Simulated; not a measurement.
Level of theory: DFT PBE, scalar-relativistic, plane waves, PAW. Settings: cutoff 420 eV, Γ-centred meshes spaced at most about 0.3 Å⁻¹, and about 0.25 Å⁻¹ or finer for metals (2π included), Gaussian smearing. No spin polarisation.

All energies are static (0 K, no zero-point motion).

Compare these two cells of Ca₄Au, each relaxed at this level.

A.

Space group Pm-3m (No. 221). a = 5.804 Å, b = 5.804 Å, c = 5.804 Å, α = 90.00°, β = 90.00°, γ = 90.00°
```
atom  site  symmetry       x       y       z
  Ca    3c    4/mm.m  0.0000  0.5000  0.5000
  Ca    1a      m-3m  0.0000  0.0000  0.0000
  Au    1b      m-3m  0.5000  0.5000  0.5000
```

B.

Space group P-43m (No. 215). a = 5.932 Å, b = 5.932 Å, c = 5.932 Å, α = 90.00°, β = 90.00°, γ = 90.00°
```csv
atom,site,symmetry,x,y,z
Ca,4e,.3m,0.7281,0.7281,0.7281
Au,1a,-43m,0.0000,0.0000,0.0000
```

Task: Which would you expect to be lower, and how large is the difference?

Result: A is lower, by 228 meV/atom. A has space group Pm-3m (No. 221), 39.1 Å³/atom and no gap on its mesh; B has space group P-43m (No. 215), 41.7 Å³/atom and no gap. Counting all near atoms (those within 1.25 times the shortest distance at each site; a plus sign parts nearer from farther groups; a slash parts the counts of unlike sites), A has Ca 2/12+8, Au 6 and B has Ca 1, Au 4. The denser one is the lower, and pressure would at first widen the difference. In A, around Ca on a site of symmetry 4/mmm lie 2 Au at 2.90 Å and 12 Ca at 4.10 Å; Ca on a site of symmetry m-3m is surrounded by 12 Ca at 4.10 Å; Au has 6 Ca at 2.90 Å. In B, Ca has 1 Au at 2.79 Å and 3 Ca at 3.83 Å; Au is surrounded by 4 Ca at 2.79 Å. Both come from invented guesses. Checks on A: no imaginary mode at Γ (other wave vectors untested).

Spin–orbit coupling, which can matter for Au, is left out. Cells relaxed within their symmetry can be saddle points.
